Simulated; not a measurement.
Relaxed sheet of BSbH₂ (a trial structure of the chair type), cell area A = 12.059 Å²:

```
B Sb H
1.0
     3.73163    0.00000    0.00000
    -1.86582    3.23169    0.00000
     0.00000    0.00000   32.00000
B Sb H
1 1 2
Direct
  0.33333 0.66667 0.50961
  0.66667 0.33333 0.48974
  0.33333 0.66667 0.54733
  0.66667 0.33333 0.43612
```

Level of theory: DFT PBE+D3(BJ), scalar-relativistic, plane waves, PAW. Settings: cutoff 420 eV, Γ-centred mesh 9×9×1 on the computed 4-atom cell, Gaussian smearing of 0.02 eV; no spin polarisation. The sheet is isolated along c (Coulomb cut-off).

Under biaxial strain, atoms relaxed, stress positive in compression; ΔE is the free energy at this smearing, of which the stress is the derivative:

```
strain (%)  σxx (N/m)  σyy (N/m)  ΔE (meV/cell) thickness (Å)
        -2      1.889      1.889          27.20          3.580
        +2     -1.547     -1.547          24.40          3.540
```

Q: Which in-plane elastic constants follow from the stresses?

A: With εxx = εyy = ε the tension along x is (C11 + C12)ε. The central difference gives C11 + C12 = (1.889 − (-1.547))/0.04 = 85.9 N/m and C22 + C12 = 85.9 N/m. The layer modulus for a change of area, (C11 + C22 + 2C12)/4, is 42.9 N/m.

Q: Do the energies agree?

A: The second difference [ΔE(−ε) + ΔE(+ε)]/(A·ε²) = (27.20 + 24.40) meV/(12.059 Å² × 0.0004) × 16.02 N/m per eV/Å² = 171.4 N/m should equal C11 + C22 + 2C12 = 171.8 N/m; they differ by 0.2 %, so the two routes agree. The stress in compression and in tension differ in size because of the third-order constants.

Q: The unstrained thickness between the outer atoms is 3.559 Å. How does it respond?

A: d ln t/dε = (3.540 − 3.580)/(3.559 × 0.04) = -0.28: the sheet thins as it is stretched, as its bonds turn towards the plane.

Q: The gap on the k mesh is 2.772 eV at −2 %, 2.683 eV unstrained and 2.366 eV at +2 %. What is its slope?

A: On the stretched side -158 meV a percent, on the compressed side -44 meV a percent. The slopes differ in sign or size, which suggests that different band extrema set the gap on the two sides.

Wall time of the runs with 4 atoms in the input, where recorded: PBE+D3(BJ) cell relaxation, 38 s; PBE+D3(BJ) relaxation (5 runs), 37 to 45 s each. They ran on one thread (processor not recorded). Each time covers all that its run computed. The program was a development build.
